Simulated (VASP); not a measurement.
Here is a VASP 6.6.1 calculation.

File INCAR:

```
SYSTEM = Pt
PREC = Accurate
ENCUT = 520
EDIFF = 1E-6
ISMEAR = 0
SIGMA = 0.1
LREAL = .FALSE.
LASPH = .TRUE.
NELM = 100
ALGO = Normal
ISIF = 2
LWAVE = .FALSE.
LCHARG = .FALSE.
GGA = PE
NBANDS = 17
```

KPOINTS

```
regular mesh
0
G
  6 6 6
  0 0 0
```

POSCAR

```
Pt
1.0
    0.0000000000      2.6240086575      2.6240086575
    2.6240086575      0.0000000000      2.6240086575
    2.6240086575      2.6240086575      0.0000000000
Pt
2
Direct
    0.5000000000      0.5000000000      0.5000000000
    0.7500000000      0.7500000000      0.7500000000
```

Potentials or basis: VASP PAW PBE potentials, release 64 (Pt).

Launch:

```console
$ cat potpaw_PBE.64/Pt/POTCAR > POTCAR
$ mpirun -np 1 vasp_std > vasp.out
```

Problem. Estimate the pressure.

Solution. 67.7 GPa.

Problem. Estimate the band gap on the k mesh.

Solution. None (metal or under the smearing width).

Caveat: the pressure on the cell as given is tens of GPa. The run has no spin-orbit coupling, so splittings on Pt are missing.

Run time: the PBE single point behind this (2 atoms in its input) needed 5.4 s (wall time) on one MPI rank of AMD EPYC 9R45 (Zen 5). The host was shared, so the time is rough.
